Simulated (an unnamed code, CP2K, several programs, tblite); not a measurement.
Energy against volume for NaScSe2, ordered on the rocksalt lattice (R-3m) with 4 atoms a cell, at fixed shape and fractional coordinates, computed by several methods (PBE and r2SCAN, where shown, with plane waves in the unnamed code); the cell shown is that of r2SCAN. With free coordinates or axes held, a curve is too stiff, and on another method's shape its minimum isn't the method's own volume. Space group R-3m (No. 166), trigonal; conventional cell a = 3.927 Å, c = 20.638 Å, 22.96 Å³ an atom. Na has 6 Se at 2.98 Å; Sc has 6 Se at 2.72 Å; Se has 3 Sc at 2.72 Å and 3 Na at 2.98 Å. Computed, not measured; no magnetism was allowed, and whether the structure is a known phase isn't checked. Energies count from each curve's lowest point; fits are third-order Birch-Murnaghan.

```
Na Sc Se
1.0
     1.96333    1.13353    6.87932
    -1.96333    1.13353    6.87932
     0.00000   -2.26706    6.87932
Na Sc Se
1 1 2
Direct
  0.00000 0.00000 0.00000
  0.50000 0.50000 0.50000
  0.23988 0.23988 0.23988
  0.76012 0.76012 0.76012
```

PBE/SZV (CP2K), on the shape of the cell shown:
```csv
V (Å³/atom),E (meV/atom)
20.209,86.33
21.587,20.94
22.965,0.00
24.343,11.22
25.721,45.69
```
V₀ = 23.10 Å³ an atom and B₀ = 60 GPa.

GFN1-xTB (tblite), on the shape of the cell shown, as a cluster of 108 atoms at the zone centre:
```csv
V (Å³/atom),E (meV/atom)
20.209,0.00
21.587,10.41
22.965,39.92
24.343,84.49
25.721,141.12
```
This method gives a far smaller gap than DFT in a full basis, or none.
V₀ = 20.24 Å³ an atom and B₀ = 40 GPa. The lowest point lies at an end of the range, so the fit is barely bracketed.

PBE, on the shape of its own relaxed cell:
```tsv
V (Å³/atom)	E (meV/atom)
21.997	16.38
22.699	3.94
23.401	0.00
24.103	3.34
24.805	12.91
```
V₀ = 23.41 Å³ an atom and B₀ = 55 GPa.

GFN2-xTB (tblite), on the shape of the cell shown, as a cluster of 108 atoms at the zone centre:
```
V (Å³/atom)  E (meV/atom)
     20.209          4.04
     21.587          0.00
     22.965          5.86
     24.343         24.22
     25.721         52.22
```
The fit gives a pressure derivative B′ of -2.8, outside the usual 2 to 7: a trait of the method or a rough curve, so no modulus is quoted.

r2SCAN, on the shape of its own relaxed cell:
```
V (Å³/atom)  E (meV/atom)
     21.587         17.46
     22.276          4.17
     22.965          0.00
     23.654          3.65
     24.343         14.01
```
V₀ = 22.97 Å³ an atom and B₀ = 60 GPa.

Spin-orbit coupling is left out.

Wall times, where recorded: PBE single point in the unnamed code (5 runs, 4 atoms), 2.3 to 2.5 s each on 2 threads; r2SCAN single point in the unnamed code (5 runs, 4 atoms), 6.2 to 7.5 s each on 2 threads. They ran on Arm Neoverse V1. Each time covers all that its run computed. The hosts were shared, so the times are rough. The unnamed code was a development build.
